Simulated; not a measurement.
An input:

```yaml
crystal:
  lattice:
    - [2.5537576109, 0.0, 0.0]
    - [-1.2768788055, 2.2116189662, 0.0]
    - [0.0, 0.0, 8.3405723573]
  atoms:
    - { symbol: Fe, position: [0.0, 0.0, 0.0], spin: 2.5 }
    - { symbol: Fe, position: [0.0, 0.0, 0.5], spin: 2.5 }
    - { symbol: Fe, position: [0.3333333333, 0.6666666667, 0.25], spin: -2.5 }
    - { symbol: Fe, position: [0.6666666667, 0.3333333333, 0.75], spin: -2.5 }
hamiltonian:
  xc: pbesol
  pseudopotentials:
    kind: paw
    paw:
      Fe: "pseudopotentials/Fe.paw"
basis:
  ecutwfc: 420
  fft_grid_basis: typed
kpoints:
  mp_grid: { grid: [14, 14, 4], shift: [0, 0, 0] }
magnetization:
  spin_polarized: true
scf:
  occupations: { method: fermi_dirac, width: 0.05 }
relax:
  max_steps: 60
  f_tol: 0.01
  cell: {}
```

Terminal output

```
Warning: the record states the generating functional pbe (its physics header spells it `PBE`), which answers neither for hamiltonian.xc's functional nor for the pbesol family's — results may be inconsistent (PPs are generated against a specific XC)
Engine: dft, x86_64-unknown-linux-gnu
Pseudopotentials: kind: paw
Pseudopotential: Fe, paw, valence charge 16, recommended cutoff 420 eV (normal) 
Functional definition: PBEsol
  exchange = pbesol_x
  correlation = pbesol_c
Crystal: 4 atoms, lattice volume = 47.107 Å³
Basis set: ecut = 420 eV, 945 PW (Γ), exchange–correlation on 36×36×120 points (8 copies of the dense FFT grid, shifted against one another)
Bands: 45, of which v1, the nominal top of the filled ones, is band 32 counted from 1 (31 counted from 0)
Symmetry: 24 space group operations
Space group: P63/mmc (ITA 194), of the structure as read, at distance tolerance 3.6e-5 Å
Magnetic group: BNS 194.263 (UNI 1493), of the structure as read, at distance tolerance 3.6e-5 Å
k-points: 72 of 784
Non-local potential: Fe, projectors of the file, l = 0: 3, l = 1: 2, l = 2: 3, l = 3: 1
PAW form: soft (Blöchl's): semilocal exchange-correlation on the pseudo side does not see the compensation charge
PAW frozen core: Fe, regenerated for the run's functional, and the local potential with it (the file was generated under x = pbe(κ = 0.804, μ = 0.2195149727645171), c = pbe(β = 0.06672455060314922))
PAW one-centre angular grid: Fe, 590 points (default); XC on 64 Gauss nodes
Initial density: superposition of atomic densities (chi_scale 0.1, normalization cell)
Starting moments: Σ|m| = 10 μB on 4 of 4 sites
Starting magnetic order: compensated ferrimagnet; no operation exchanges its spin sublattices
Initial wavefunctions: pseudopotential atomic-orbital guess
Functional: x = pbesol(κ = 0.804, μ = 0.12345679012345678), c = pbesol(β = 0.046)
SCF iter   1: F=—  HF=-17795.389297 eV  |F-HF|=—  |Δ(HF+E_count)|=         —  Δρ=7.89e-2 (↑7.89e-2 ↓7.36e-2)  dr2=6.82e0  dr2_m=1.42e-1  M=-0.100 μB ∫|m|=8.843 μB  β_m=0.30  ethr=3.10e-3  ⟨swp⟩=5.3  Hψ=21786  notcnv=0  defer=92
Mixer restart at iter 1: flushing history
spin=Collinear: Kerker preconditioning applied to the charge; magnetization (m = ρ↑ − ρ↓) channel mixes plain (no charge-response kernel on spin).
SCF iter   2: F=—  HF=-17792.969840 eV  |F-HF|=—  |Δ(HF+E_count)|=    2.42e0  Δρ=2.92e-2 (↑2.92e-2 ↓2.49e-2)  dr2=8.76e-1  dr2_m=4.55e-2  M=-0.100 μB ∫|m|=8.983 μB  β_m=0.37  ethr=3.10e-3  ⟨swp⟩=2.8  Hψ=11379  notcnv=0  defer=547
SCF iter   3: F=—  HF=-17793.446534 eV  |F-HF|=—  |Δ(HF+E_count)|=   4.77e-1  Δρ=8.72e-3 (↑8.72e-3 ↓8.13e-3)  dr2=2.79e-2  dr2_m=1.47e-2  M=-0.121 μB ∫|m|=8.910 μB  β_m=0.55  ethr=1.37e-3  ⟨swp⟩=2.1  Hψ=7793  notcnv=0  defer=522
SCF iter   4: F=—  HF=-17794.336134 eV  |F-HF|=—  |Δ(HF+E_count)|=         —  Δρ=2.83e-2 (↑2.70e-2 ↓2.83e-2)  dr2=1.93e-2  dr2_m=3.24e-1  M=-0.323 μB ∫|m|=7.986 μB  β_m=0.55  ethr=4.36e-5  ⟨swp⟩=3.0  Hψ=13322  notcnv=0  defer=470
...
SCF iter  27: F=-17795.292103 eV  HF=-17795.292103 eV  |F-HF|=3.64e-12  |Δ(HF+E_count)|=    0.00e0  Δρ=2.02e-8 (↑1.66e-8 ↓2.02e-8)  dr2=6.52e-13  dr2_m=1.45e-15  M=-0.933 μB ∫|m|=1.115 μB  ethr=1.00e-12  ⟨swp⟩=2.0  Hψ=15670  notcnv=0
the starting moments, 10 μB in size (4 sites), cancel, and the state that the SCF closed on does not: its net magnetisation is 9.4e-1 μB in size, over 0.1 of its absolute magnetisation of 1.1e0 μB.
SCF 7 converged in 27 iterations: F = -17795.292103 eV  dr2 = 6.52e-13
relax step   7: F+E_penalty+E_count = -17795.29210314 eV  Δ(F+E_penalty+E_count) = +3.888e-3 eV  max|allowed force component| = 3.007e-17 eV/Å  Δτ_max = 0.0000 Å  P = -0.006 GPa  Ω = 39.523 Å³  stress off target by 6.15e-3 GPa  SCF on the basis re-selected at this cell (its energy is not comparable with the rows above)  (27 SCF iters)
basis re-selected at this cell: Δ(F+E_penalty+E_count) = +3.888e-3 eV, ΔP = -0.003 GPa vs the last step (what re-selecting the basis moved, of the pressure what is left beyond the Pulay correction that the steps carried, after the strain that the cell walked since its last selection, with what the two solves' SCF thresholds leave and, on support functions, any second-order correction that the steps lacked; it is no measure of the basis error at this ecutwfc). The dense FFT grid was sized anew with the basis: this SCF ran on 18×18×54 points, the steps before it on 18×18×60, so part of this shift can come from that change (see relax.cell in the input reference). This SCF's stress stands 6.15e-3 GPa from its target on what of the cell is left free (relax.cell.stress_tol is 5.00e-2 GPa) and its largest allowed force component is 3.01e-17 eV/Å (relax.f_tol is 1.00e-2 eV/Å): within both
SCF converged after 27 iterations
Magnetization: -0.9334 μB (31.5333 up, 32.4667 down)
Absolute magnetization: 1.1551 μB (∫|ρ↑−ρ↓|, with the PAW one-centre terms)
Spin contamination: 0.0702 ħ² per cell (⟨S²⟩ above its minimum at these occupations)
Per-site moments (μB) at R_I (Å): [(0.021463270597788003, 0.9892744339116821), (0.021463270597787996, 0.9892744339116823), (-0.4896495571258456, 0.9892744339116823), (-0.48964955712584596, 0.9892744339116821)]
Free energy (F): -17795.292103 eV
Harris-Foulkes:  -17795.292103 eV  (|F-HF|=3.64e-12)
Internal energy: -17795.243875 eV  (E = F + TS)
E sigma→0 (E₀):  -17795.267989 eV
Entropy (-TS):   -0.048228 eV (-12.057 meV/atom)
Fermi energy:    21.710366 eV
--- Per-component energies (eV) ---
  E_band       = -663.741365
  E_kinetic    = 1426.162011
  E_local      = -7545.523726  (includes V_loc(G=0)·N_el)
  E_nonlocal   = 857.415887
  E_hartree    = 3194.384385
  E_xc         = -476.983610
  E_vxc        = -617.087725  (∫ρ·V_xc dr)
  E_paw        = -5328.383651  (= ΣΔE_a)
  E_vpaw       = -1173.481036  (= ΣTr[D̂ρ^β])
  E_aug_tail   = 0.004455  (compensation charges beyond the density's cutoff)
  E_ewald      = -9923.036434
  E_core_change = 0.716807  (= ΣΔE_core)
  E_smearing   = -0.048228  (= −TS)
  E_closure    = -0.000000  (closes the sum)
  Σ components = -17795.292103   (vs F -17795.292103, Δ=0.00e0)
--- Forces (eV/Å), atoms counted from 1 ---
  atom   1  Fe     0.00000000     0.00000000    -0.00000000
  atom   2  Fe    -0.00000000     0.00000000     0.00000000
  atom   3  Fe     0.00000000    -0.00000000    -0.00000000
  atom   4  Fe    -0.00000000     0.00000000     0.00000000
  max |Σ_I F_I| component: 4.21e-30 eV/Å
--- Stress (GPa, compression-positive) ---
       -0.006154       0.000000       0.000000
        0.000000      -0.006154      -0.000000
        0.000000      -0.000000      -0.004528
  P = ⅓ Tr σ = -0.0056 GPa (-0.056 kbar)
--- Relaxed structure (6 steps of the walk, 6 accepted, 1 SCFs on fresh bases) ---
  F+E_penalty+E_count = -17795.29210314 eV   max|allowed force component| = 3.007e-17 eV/Å   (the final SCF, on the basis selected at the relaxed cell)
  cell:  # Å, volume = 39.5230 Å³
    - [2.4191375545637612, 2.7345828614198585e-11, 0.0]
    - [-1.2095687773055626, 2.0950345774875077, 0.0]
    - [0.0, 0.0, 7.798274654052415]
  atoms:
    - { symbol: Fe, position: [3.5318102919970754e-34, 8.487128244115278e-35, 0.0] }
    - { symbol: Fe, position: [2.583808543295801e-34, -2.21107549795159e-36, 0.5] }
    - { symbol: Fe, position: [0.3333333333333333, 0.6666666666666666, 0.25] }
    - { symbol: Fe, position: [0.6666666666666665, 0.3333333333333333, 0.75] }
```

Time and hardware: the PBEsol relaxation behind this (4 atoms in its input) took 75 s of wall time on 2 threads (processor not recorded). The program was a development build.
